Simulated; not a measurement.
**ZnGaAsSe: a listed cell, distorted in several ways**

Aim: see how energy, forces, stress and gap of ZnGaAsSe answer to further strains and shifts. Nothing is relaxed unless a step says so.

Computed with an electronic-structure code (DFT PBEsol, scalar-relativistic, plane waves, PAW, unless a step's input says otherwise).

## Step 1: The starting structure

It takes space group R3m (No. 160, trigonal). Conventional cell: a = 4.058 Å, b = 4.058 Å, c = 19.922 Å, α = 90.00°, β = 90.00°, γ = 120.00°. Around Zn (site symmetry 3m) lie 1 As at 2.46 Å and 3 Se at 2.50 Å. Ga (site symmetry 3m) has 3 As at 2.47 Å and 1 Se at 2.51 Å as nearest neighbours. As (site symmetry 3m) is surrounded by 1 Zn at 2.46 Å and 3 Ga at 2.47 Å. Se (site symmetry 3m) is surrounded by 3 Zn at 2.50 Å and 1 Ga at 2.51 Å.

As a file:

```xyz
4
Lattice="2.0288 1.1713 6.6406 -2.0288 1.1713 6.6406 0.0000 -2.3426 6.6406" Properties=species:S:1:pos:R:3 pbc="T T T"
Zn    0.0000    0.0000    0.0373
Ga    0.0000    0.0000    9.9290
As    0.0000    0.0000    2.4993
Se    0.0000    0.0000   12.4367
```

The structure comes from the Materials Project (structure only).

## Step 2: A change within the space group

What differs from the listed cell: strain xx, yy, zz, yz, xz, xy = -1.0, -1.0, +5.0, +0.0, +0.0, +0.0 %; atoms moved by 0.25 Å root mean square, at most 0.37 Å.

Contents of input.yaml:

```yaml
crystal:
  lattice:
    - [2.0091246574, 1.1599686618, 6.9747285884]
    - [-2.0091246574, 1.1599686618, 6.9747285884]
    - [0.0, -2.3199373236, 6.9747285884]
  atoms:
    - { symbol: Zn, position: [0.0204748669, 0.0204748669, 0.0204748669] }
    - { symbol: Ga, position: [0.4883611606, 0.4883611606, 0.4883611606] }
    - { symbol: As, position: [0.1297309872, 0.1297309872, 0.1297309872] }
    - { symbol: Se, position: [0.6114339853, 0.6114339853, 0.6114339853] }
basis:
  ecutwfc: 420
kpoints:
  mp_grid: { grid: [12, 12, 12] }
hamiltonian:
  xc: pbesol
scf:
  occupations: { method: gaussian, width: 0.05 }
output:
  forces: true
  stress: true
  eigenvalues: true
```

Started as:

```
> dft run input.yaml --threads 1 --pin off --max-ram 1331MiB --backend cpu --events-out ev --progress --plain --runs-dir out
```

## Step 3: A distortion that keeps the symmetry

Contents of input.yaml:

```yaml
crystal:
  lattice:
    - [2.1757080764, 1.2561456436, 6.5238956687]
    - [-2.1757080764, 1.2561456436, 6.5238956687]
    - [0.0, -2.5122912872, 6.5238956687]
  atoms:
    - { symbol: Zn, position: [-0.0019838745, -0.0019838745, -0.0019838745] }
    - { symbol: Ga, position: [0.5113526645, 0.5113526645, 0.5113526645] }
    - { symbol: As, position: [0.1197487511, 0.1197487511, 0.1197487511] }
    - { symbol: Se, position: [0.6208834588, 0.6208834588, 0.6208834588] }
basis:
  ecutwfc: 420
kpoints:
  mp_grid: { grid: [12, 12, 12] }
hamiltonian:
  xc: pbesol
scf:
  occupations: { method: gaussian, width: 0.05 }
output:
  forces: true
  stress: true
  eigenvalues: true
```

What does the calculation give? Wanted: for each run, case; energy; pressure; largest force.

**Answer**, as computed:

| step | case | energy (meV/atom) | pressure (GPa) | largest force (eV/Å) | gap on the mesh (eV) |
| --- | --- | --- | --- | --- | --- |
| 2 | a change within the space group | +0.0 | -2.1 | 3.07 | 0.00 |
| 3 | a distortion that keeps the symmetry | +70.6 | -3.5 | 5.32 | 0.00 |

Energies are counted from step 2, with the smearing taken to zero. A gap of 0.00 means none on the mesh at this level.

In words: Among the distorted cells of the listed formula and level the largest force, 5.32 eV/Å, acts on Ga2 in step 3. The distorted cells of the listed formula and level show no gap on the mesh.

Run times: of two timed runs behind this (PBEsol single point; inputs of 4 atoms), the shorter took 73 s of wall time and the longer 94 s, on one thread (processor not recorded). The program was a development build.
